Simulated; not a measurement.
**Two states of GdTiGe**

```
CELL_PARAMETERS angstrom
-0.04762 3.98107 0.07888
4.24154 -0.04762 0.04075
2.01981 1.81737 -7.86020
ATOMIC_POSITIONS crystal
Ge 0.12751 0.15750 0.74580
Ge 0.88851 0.87936 0.24156
Gd 0.31731 0.32391 0.35147
Gd 0.66515 0.67421 0.65480
Ti 0.51474 0.99753 0.00294
Ti 0.99428 0.50124 0.00314
```

Level: PBE; 420 eV; 5×5×3 (shifted by 0.5, 0, 0.5 steps) mesh; cold occupations (width 0.2512 eV); the program, fixed geometry.

State A: Gd3 up, Gd4 up, Ti5 up, Ti6 up (collinear spin). State B: Gd3 up, Gd4 down, Ti5 up, Ti6 up (collinear spin).

Task: Which state is lower, and how do they differ?

Result: State A is lower by 34.6 meV an atom at zero smearing; in free energy at this smearing B lies +33.3 meV an atom from A.

```csv
state,free energy (meV/atom),largest moment in a small sphere (μB),net moment (μB/cell),gap on mesh (eV),pressure (GPa),largest force (eV/Å)
A,0.0,7.17,17.50,metal,-2.3,1.09
B,33.3,7.17,3.19,metal,-2.1,1.04
```

Origin: a strained cell with displaced atoms, so it need not be a known compound. Caveats: the k mesh is coarse if the cell is a metal; wide smearing; f shells without a U or exact exchange are poorly placed.

Of two timed runs behind this (inputs of 6 atoms), the shorter took 49 s of wall time and the longer 50 s, on one thread (processor not recorded). The program was a development build.
